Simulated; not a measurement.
The cell of ZrS2 is invented: sheets of the ErSe2 type stacked in turn (P6_3mc, No. 186) (elements of the layers in order: ZrS2 (ErSe2 type), ZrS2 (ErSe2 type)). A sheet's type names the database crystal that the layer was cut from.

```
Zr S
1.0
     3.76423    0.00000    0.00000
    -1.88212    3.25992    0.00000
     0.00000    0.00000   11.54005
Zr S
2 4
Cartesian
  1.8821 1.0866 1.4000
  0.0000 2.1733 7.1700
  0.0000 0.0000 2.8000
  0.0000 2.1733 0.0000
  1.8821 1.0866 5.7700
  0.0000 0.0000 8.5701
```

The calculation used DFT PBE+D3(BJ), scalar-relativistic, plane waves, PAW. Cutoff 420 eV, Gaussian smearing, Γ-centred meshes. Cell and atoms relax on a converged mesh. The steps can't lower the symmetry of their start. No spin polarisation.

A guess keeps its type if space group and coordination stay and the shape of the cell changes little (axis ratios within about 15 %, angles within 6°); the volume may change.

Question: Does it keep its structure type, or change into something else?

Answer: It keeps its type. The symmetry stays P6_3mc (No. 186). The volume per atom shrinks by 6.1 %, from 23.6 to 22.2 Å³. The shortest distance goes from 2.59 Å (Zr–S) to 2.56 Å (Zr–S). The ratio c/a of the conventional cell changes by a factor of 1.04. Counting neighbours within 15 % of an atom's shortest distance, the start has S 3, Zr 6 and the end S 3, Zr 6.

Formation energies are uncorrected and refer to the elements' standard structures at the same level.

Question: At what energy does it end?

Answer: −1.588 eV/atom. Whether it is stable depends on the other phases of the system, which aren't compared here.

The last run used a 12×12×4 mesh (in the run's order of axes) for its 6-atom cell and Gaussian smearing of 0.02 eV. A later test with randomly moved atoms came back to the same energy, though modes that don't fit the test's cell weren't probed.

Wall-clock times with 6 atoms in the input, where recorded: PBE+D3(BJ) single point, 3.8 s; PBE+D3(BJ) cell relaxation (2 runs), 36 s to 2.2 min each. They ran on one thread of Arm Neoverse V2. Launch command: `dft run input.yaml --threads 1 --pin off --max-ram 2560MiB --backend cpu --events-out ev --progress --plain --runs-dir out`. This isn't a like-for-like benchmark. The hosts were shared, so the times are rough. The program was a development build.
